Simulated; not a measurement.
# Be started on a Zn site next to Zn started in the widest void in chalcopyrite ZnSiP2, 65 atoms, charge +2

The calculation used DFT, PBEsol, PAW, plane waves.

Command:

```sh
dft run in.yaml --threads 8 --pin off --max-ram 118750MiB --runs-dir r --events-out ev --progress --plain --backend cuda --devices 0,
```

The input less its lattice and atoms:

```yaml
crystal:
  symmetry: { detect: false }
kpoints:
  mp_grid: { grid: [1, 1, 1], shift: [0.25, 0.25, 0.25] }
hamiltonian:
  xc: pbesol
total_charge: 2
scf:
  occupations: { method: fermi_dirac, width: 0.01 }
relax:
  f_tol: 0.03
  max_steps: 80
  escape_saddle: false
  adjacent_minimum: "off"
output:
  forces: true
  eigenvalues: true
  populations: true
  charged_corrections: { epsilon: 11 }
```

Start:

```xyz
65
Lattice="10.7046 -0.0001 0.0000 -0.0001 10.7046 0.0000 0.0000 0.0000 10.4452" Properties=species:S:1:pos:R:3 pbc="T T T"
Zn   10.6921   10.6909    0.0435
Zn    0.0062    5.3333    0.0248
Zn    5.3417   10.7032   10.4037
Zn    5.3446    5.3724    0.0270
Zn    0.0162    2.6679    2.6097
Zn   10.6980    8.0091    2.6011
Zn    5.3788    8.0075    2.6258
Zn    2.6559   10.7038    7.8283
Zn    2.7080    5.3285    7.8069
Zn    7.9777    0.0156    7.8444
Zn    8.0536    5.3712    7.8733
Zn    2.6634    2.6402    5.2148
Zn    2.6824    8.0568    5.2429
Zn    8.0420    2.6806    5.2362
Zn    8.0221    8.0035    5.2183
Zn    4.0273    1.3537    1.2753
Be    5.3425    2.6732    2.5891
Si   10.6925   10.7038    5.2115
Si    0.0128    5.3624    5.2203
Si    5.3555   10.6940    5.2151
Si    5.3669    5.3433    5.2541
Si    2.6854   10.6827    2.5826
Si    2.6925    5.3846    2.6149
Si    8.0207    0.0058    2.6020
Si    8.0226    5.3648    2.5874
Si    2.7093    2.6737   10.4436
Si    2.6600    8.0175   10.4377
Si    8.0317    2.6679    0.0173
Si    8.0510    8.0062    0.0135
Si   10.6835    2.7151    7.8298
Si   10.6603    8.0145    7.8086
Si    5.3672    2.6896    7.8191
Si    5.3151    8.0191    7.8578
P     1.4298    1.3074    1.2920
P     1.3966    6.6825    1.2825
P     6.7634    1.3636    1.3036
P     6.7796    6.6674    1.3549
P     1.2575    1.3217    6.5494
P     1.2780    6.7043    6.4972
P     6.6198    1.3556    6.5529
P     6.6040    6.6983    6.5260
P     3.9484    3.9989    1.3114
P     3.9256    9.3331    1.3064
P     9.2674    4.0291    1.3112
P     9.2779    9.3963    1.3153
P     4.0412    1.2553    3.9306
P     4.0568    6.6337    3.8983
P     9.3399    1.2646    3.9354
P     9.3610    6.5747    3.8885
P     1.3375    4.0689    3.9342
P     1.3572    9.4812    3.9246
P     6.6812    4.0692    3.9079
P     6.6798    9.4327    3.9147
P     1.3384    3.9239    9.1266
P     1.3342    9.3154    9.1275
P     6.6941    3.9378    9.1632
P     6.6709    9.2802    9.1585
P     4.0828    4.0283    6.5177
P     4.1024    9.3904    6.4907
P     9.4643    3.9880    6.5367
P     9.4632    9.3770    6.5112
P     4.0429    1.4229    9.1420
P     4.0139    6.7334    9.1543
P     9.3923    1.4196    9.1249
P     9.3827    6.7691    9.1493
```

Steps:

```tsv
step	energy less the first (eV)	largest force component (eV/Å)
start	0.000	1.914
1	-1.084	0.858
2	-1.309	0.311
3	-1.349	0.176
4	-1.357	0.087
5	-1.360	0.033
6	-1.361	0.029
```

A structure on the way, about -1.31 eV from the start:

```
Zn Be Si P
1.0
    10.70463   -0.00005   -0.00001
    -0.00005   10.70463   -0.00001
    -0.00001   -0.00001   10.44518
Zn Be Si P
16 1 16 32
Direct
  0.99779 0.99766 0.99731
  0.99894 0.50215 0.00204
  0.51582 0.98420 0.99405
  0.50190 0.49878 0.00131
  0.99724 0.25158 0.25334
  0.99846 0.74804 0.24764
  0.50000 0.75036 0.25028
  0.24739 0.99424 0.75045
  0.25027 0.50216 0.75124
  0.75537 0.00135 0.74838
  0.75057 0.49876 0.74919
  0.24754 0.25431 0.50150
  0.24905 0.74834 0.50108
  0.74716 0.24949 0.49947
  0.74897 0.74997 0.49945
  0.39688 0.12691 0.12252
  0.50828 0.25749 0.25846
  0.99854 0.99892 0.50244
  0.99926 0.49992 0.49992
  0.50381 0.00200 0.49975
  0.49794 0.49892 0.50009
  0.24459 0.00047 0.25780
  0.25110 0.49933 0.25412
  0.74899 0.00103 0.25307
  0.74954 0.49956 0.24937
  0.24395 0.25574 0.99633
  0.25048 0.74985 0.99700
  0.75014 0.25490 0.99875
  0.75133 0.74846 0.99980
  0.99928 0.24802 0.74780
  0.00003 0.74831 0.74915
  0.50108 0.25113 0.75119
  0.49807 0.74811 0.74414
  0.12952 0.12514 0.12454
  0.13608 0.62341 0.12495
  0.63078 0.13433 0.13270
  0.63176 0.62550 0.12534
  0.11961 0.12308 0.62457
  0.11735 0.62333 0.62465
  0.61839 0.12468 0.62760
  0.61862 0.62224 0.62275
  0.37242 0.36923 0.12966
  0.36369 0.87720 0.12788
  0.86810 0.37531 0.12529
  0.86513 0.87642 0.12512
  0.37929 0.12578 0.37238
  0.37520 0.61866 0.37512
  0.87487 0.11758 0.37644
  0.87318 0.61697 0.37475
  0.12377 0.38232 0.37472
  0.12123 0.87944 0.37719
  0.62055 0.37996 0.37200
  0.62415 0.88188 0.37475
  0.12028 0.37136 0.87206
  0.12266 0.86559 0.87530
  0.62426 0.36919 0.87433
  0.63096 0.86130 0.86521
  0.38109 0.37455 0.62721
  0.38106 0.87670 0.62167
  0.88140 0.37400 0.62355
  0.88178 0.87224 0.62439
  0.37159 0.13124 0.87517
  0.37698 0.63163 0.87569
  0.87421 0.13315 0.87676
  0.87463 0.63064 0.87423
```

End:

```xyz
65
Lattice="10.7046 -0.0001 0.0000 -0.0001 10.7046 0.0000 0.0000 0.0000 10.4452" Properties=species:S:1:pos:R:3 pbc="T T T"
Zn   10.6818   10.6923   10.4443
Zn   10.6820    5.3786    0.0256
Zn    5.4638   10.5492   10.3625
Zn    5.3580    5.3447    0.0069
Zn   10.6944    2.6732    2.6245
Zn   10.6942    7.9985    2.6001
Zn    5.3622    8.0144    2.6265
Zn    2.6554   10.6575    7.8449
Zn    2.6756    5.3624    7.8227
Zn    8.0545    0.0075    7.8206
Zn    8.0353    5.3483    7.8376
Zn    2.6592    2.7060    5.2199
Zn    2.6653    8.0239    5.2361
Zn    8.0092    2.6795    5.2255
Zn    8.0259    8.0205    5.2308
Zn    4.3301    1.3982    1.3109
Be    5.4528    2.7695    2.7125
Si   10.6946    0.0047    5.2389
Si   10.6984    5.3576    5.2206
Si    5.3817    0.0102    5.2139
Si    5.3398    5.3453    5.2267
Si    2.6099   10.6876    2.6577
Si    2.6904    5.3383    2.6517
Si    8.0307   10.6940    2.6523
Si    8.0175    5.3481    2.6009
Si    2.5979    2.7479   10.3873
Si    2.6664    8.0171   10.4183
Si    8.0339    2.7187   10.4255
Si    8.0450    8.0080    0.0076
Si   10.6909    2.6712    7.8099
Si   10.6970    8.0235    7.8250
Si    5.3648    2.6848    7.8333
Si    5.3337    8.0056    7.7941
P     1.4030    1.3423    1.2870
P     1.4491    6.6651    1.3102
P     6.7839    1.4265    1.3909
P     6.7572    6.6869    1.3034
P     1.2801    1.3266    6.5280
P     1.2526    6.6855    6.5232
P     6.6157    1.3335    6.5381
P     6.6176    6.6666    6.5171
P     3.9799    3.9548    1.3394
P     3.9029    9.3540    1.3362
P     9.2900    4.0094    1.3115
P     9.2720    9.3699    1.3106
P     4.0598    1.3212    3.8658
P     4.0088    6.6167    3.9275
P     9.3596    1.2677    3.9294
P     9.3430    6.5996    3.9152
P     1.3201    4.0880    3.9147
P     1.2998    9.4209    3.9405
P     6.6476    4.0680    3.8902
P     6.6858    9.4289    3.9233
P     1.2754    3.9910    9.1020
P     1.3103    9.2764    9.1463
P     6.6783    3.9484    9.1319
P     6.7419    9.2260    9.0683
P     4.0810    4.0044    6.5352
P     4.0832    9.3803    6.5072
P     9.4314    4.0146    6.5151
P     9.4379    9.3593    6.5236
P     3.9787    1.4238    9.1439
P     4.0144    6.7555    9.1378
P     9.3600    1.4155    9.1447
P     9.3646    6.7618    9.1362
```

The calculation finished and met its thresholds.

Time: 11 s of wall time on one NVIDIA GB300 with 8 processor threads, on a host shared with other runs; peak host memory 2 GiB.

Q: How much energy did the relaxation gain, and which atom moved most?

A: 1.36 eV in 6 steps, from a start with small random displacements (neighbours that lie too close to an added atom are first pushed off); atom 16 (Zn) moved 0.31 Å, the median atom 0.04 Å (drift of the whole cell removed).

The one k point has no symmetry partners, which can distort the end along one axis.
